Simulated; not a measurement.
A crystal relaxed with r2SCAN has space group Fm-3m (No. 225) and a = 5.067 Å.

| atom | site | x | y | z |
| --- | --- | --- | --- | --- |
| Sn | 4a | 0.0000 | 0.0000 | 0.0000 |
| Xx | 8c | 0.2500 | 0.2500 | 0.7500 |

The r2SCAN gap is indirect, 0.84 eV (W to Γ), below the direct gap of 2.27 eV at Γ. With HSE06 the valence top lies at W and the conduction bottom at Γ, 1.68 eV higher; the smallest vertical gap, at Γ, is 3.17 eV. Meshes: r2SCAN 8×8×8, HSE06 6×6×6. r2SCAN's ε∞ is 5.0 in all directions.

Question: Which element is Xx?
A. Te
B. Se
C. S
D. O

Answer: D. Xx is O: SnO₂ on the sites of the cubic fluorite structure (relaxed group Fm-3m). Sn is surrounded by 8 O at 2.19 Å; O is surrounded by 4 Sn at 2.19 Å.

Values at 0 K without nuclear motion; spin polarisation is off, and the phase may be a hypothetical one.

Spin-orbit coupling is left out, which matters wherever the heavy atoms make up the band edges.

The meshes of the hybrids are coarse, so their gaps aren't converged to the digits shown.

Time and hardware: 7 timed runs behind this (inputs of 3 atoms) took 1.3 to 72 s of wall time each (median 7.3 s), on 2 threads of AMD EPYC 7R13 (Zen 3), plus one NVIDIA H100 GPU for 2 of the runs. The hosts were shared, so the times are rough. The program was a development build.
